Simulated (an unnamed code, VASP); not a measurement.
## One calculation of MgTe, two programs

```
CELL_PARAMETERS angstrom
4.57764 -0.02426 0.00000
-2.30983 3.97648 0.00000
0.00000 0.00000 7.45509
ATOMIC_POSITIONS crystal
Mg 0.33292 0.66664 0.99939
Mg 0.66708 0.33336 0.49939
Te 0.33626 0.66672 0.37561
Te 0.66374 0.33328 0.87561
```

Change from the starting cell: shear_xy strain -1.1%.

Alike in both runs: task single point; functional r2SCAN; k mesh 6 × 6 × 4; no spin polarisation.

|  | VASP | unnamed code |
| --- | --- | --- |
| version | VASP 6.6.1 | unnamed code |
| potentials or method | VASP PAW PBE potentials, release 64 (Mg, Te) | plane waves, PAW |
| plane-wave cutoff (eV) | 520 | 500 |
| occupations | gaussian, width 0.01 eV | fixed |
| valence electrons in the cell | 16 | 52 |

```csv
,VASP,unnamed code,unnamed code less VASP
gap on the k mesh at the Fermi level (eV),3.12,3.14,+0.016
pressure (GPa),-0.1,0.0,+0.09
largest component of the traceless stress (GPa),0.14,0.14,-0.002
```

The two sets of potentials don't hold the same shells in valence.

Caveats: the PAW data sets were made with another functional, which shifts forces and pressure a little (VASP); spin-orbit coupling is left out, which moves the levels of the heavy elements. A k mesh can miss the band edges.

Cost of the runs:

|  | VASP | unnamed code |
| --- | --- | --- |
| wall time | not given | 6.7 s |
| run on | 1 core | 4 threads |
| processor | Intel Xeon Platinum 8488C (Sapphire Rapids) | not recorded |
| launch command | `mpirun -np 1 vasp_std > vasp.out` | `dft run input.yaml --threads 4 --pin off --max-ram 3686MiB --backend cpu --events-out ev --progress --plain --runs-dir out` |

Each run was timed once on a host shared with other jobs, which can slow it. A run may also have computed things that aren't shown. The unnamed code was a development build.
